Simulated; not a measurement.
# Rb$_{2}$SnBr$_{6}$ and Rb$_{2}$SeBr$_{6}$: one element swapped

```xyz
9
Lattice="0.0000 5.3802 5.3802 5.3802 0.0000 5.3802 5.3802 5.3802 0.0000" Properties=species:S:1:pos:R:3 pbc="T T T"
Sn    0.0000    0.0000    0.0000
Rb    2.6901    2.6901    2.6901
Rb    8.0704    8.0704    8.0704
Br    2.6363    5.3802    5.3802
Br    5.3802    2.6363    5.3802
Br    8.1242    5.3802    5.3802
Br    5.3802    8.1242    5.3802
Br    5.3802    5.3802    2.6363
Br    5.3802    5.3802    8.1242
```

All energies were calculated with an electronic-structure code (r2SCAN; 500 eV; 4×4×4 Γ-centred mesh; gaussian occupations of width 0.023 eV). Spin: none. Single points at fixed atoms.

Now every Sn is replaced by Se on the same fractional sites, and the cell goes from 34.61 to 31.99 Å³ an atom (a = 7.412 Å, b = 7.412 Å, c = 7.412 Å, α = 60.00°, β = 60.00°, γ = 60.00°; 4×4×4 Γ-centred mesh, gaussian occupations of width 0.127 eV).

Q: What changes?

A: The runs give:

```csv
quantity,Rb$_{2}$SnBr$_{6}$,Rb$_{2}$SeBr$_{6}$
gap on the mesh (eV),1.57,1.94
pressure (GPa),-0.3,0.9
formation energy (eV/atom),-1.395,-1.045
```

Mean Bader charges in e: Sn +1.78 becomes Se +0.88; Rb +0.88 → +0.87, Br -0.59 → -0.44. Se is more electronegative than Sn (Pauling 2.55 against 1.96) and has 2 outer electrons more; its site ends 0.91 e more negative, and the Br atoms together take up most of the change. The gap on the mesh goes from 1.57 to 1.94 eV. At these unrelaxed cells the formation energy of Rb$_{2}$SnBr$_{6}$ is the lower, by 0.35 eV an atom.

Origins: Rb2SnBr6, a known structure type with other elements put in, at an estimated volume; Rb2SeBr6, a known structure type with other elements put in, at an estimated volume. An invented cell need not be a known compound.

Caveats: atoms and cells are not relaxed; no spin-orbit coupling, which can shift gaps by tenths of an eV; pressure is positive in compression; a dash marks a value that doesn't apply or isn't given.

Of two timed runs behind this (inputs of 9 atoms), the shorter needed 1.7 min of wall time and the longer 2.1 min, on one thread (processor not recorded). The program was a development build.
